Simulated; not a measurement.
Could InGaAsP exist in this structure?

Plane-wave DFT with scalar-relativistic PAW potentials. The crystal relaxes under PBE to R3m with a = 4.130 Å, c = 20.410 Å, 25.12 Å³/atom. No spin polarisation. The structure is a made-up candidate, not known to be the stable one.

```
In Ga P As
1.0
     2.06495    1.19220    6.80343
    -2.06495    1.19220    6.80343
     0.00000   -2.38439    6.80343
In Ga P As
1 1 1 1
Direct
  0.49676 0.49676 0.49676
  0.00208 0.00208 0.00208
  0.37041 0.37041 0.37041
  0.88075 0.88075 0.88075
```

**Question.** Test it against the elements, against displacements at the zone centre and against strain.

**Answer.**
- Energy over the elements: -0.254 eV/atom (PBE, standard states in the same functional, gases uncorrected)
- Optical modes at Γ: all 9 real, 56 to 303 cm⁻¹ (PBE, no gap at this level, so no LO-TO term)
- Least eigenvalue of the elastic tensor: 23 GPa (PBE, smearing 0.15 eV on a cell relaxed with it; where the run has no gap this value hangs on mesh and smearing)

It passes all three tests. So it is a local minimum against everything tried and bound against the elements. Modes at other wave vectors, other structures and decomposition into other compounds weren't tested here.

Cost: 3 runs of about 70 core-minutes in all, on Intel Xeon Platinum 8488C (Sapphire Rapids) (shared hosts).